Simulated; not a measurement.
A generator proposed this cell of Ta₂Ti.

```xyz
6
Lattice="4.1896 0.0000 0.0000 -2.0948 3.6283 0.0000 0.0000 0.0000 7.5391" Properties=species:S:1:pos:R:3 pbc="T T T"
Ti    0.0000    0.0000    0.0000
Ti    0.0000    0.0000    3.7696
Ta    0.0000    2.4189    3.8877
Ta    2.0948    1.2094    0.1181
Ta    2.0948    1.2094    3.6515
Ta    0.0000    2.4189    7.4211
```

Theory: DFT PBE, scalar-relativistic, plane waves, PAW. Settings: cutoff 420 eV, Γ-centred mesh 6×6×2 on the computed 6-atom cell, Gaussian smearing of 0.10 eV; no spin polarisation.

The zero of energy is the elements' standard structures at the same level; no fitted shifts are applied.

Problem. How far from equilibrium is it?

Solution. The pressure is 40.6 GPa (the mean over three directions, positive in compression), the largest force is 0.09 eV/Å, and the energy is +2.46 eV/atom against the elements. The shortest distance is 2.42 Å.

Problem. Is it a good guess?

Solution. A poor one: relaxing gains about 1.9 eV/atom (the start's value is from the coarse mesh, so the gain is rough) in 21 ionic steps and ends at +0.54 eV/atom on the finer mesh. The symmetry goes from P6_3/mmc (No. 194) to P6/mmm (No. 191), and the primitive cell from 6 to 3 atoms. The volume per atom stays near 19.1 Å³. The shortest distance goes from 2.42 Å (Ta–Ti) to 2.72 Å (Ta–Ta and Ti–Ti). Conventional cell: a = 4.928 Å, c = 2.719 Å. Ti is surrounded by 2 Ti at 2.72 Å and 6 Ta at 2.85 Å; Ta has 5 Ta at 2.72–2.85 Å and 3 Ti at 2.85 Å.

The last run used a 12×12×16 mesh (in the run's order of axes) for its 3-atom cell and Gaussian smearing of 0.10 eV. These runs have no spin–orbit coupling, which can matter for Ta. The relaxation can't lower the symmetry of the start, and the grade says only how near the guess is to its own end. A structure relaxed within its symmetry needn't be a true minimum. Another cell of Ta2Ti relaxed alike but with spin, in P6/mmm, lies 0.35 eV/atom lower, so this cell isn't the stable form at this level.

Wall-clock times with 3 to 6 atoms in the input, where recorded: PBE single point (2 runs), 4 to 9.4 s each; PBE cell relaxation (4 runs), 8.5 s to 2.4 min each. They ran on one thread of Intel Xeon at 2.7 GHz. Launch command: `dft run input.yaml --threads 1 --pin off --max-ram 2560MiB --backend cpu --events-out ev --progress --plain --runs-dir out`. The times give a sense of scale, and aren't a controlled comparison. The hosts were shared with other jobs. The program was a development build.
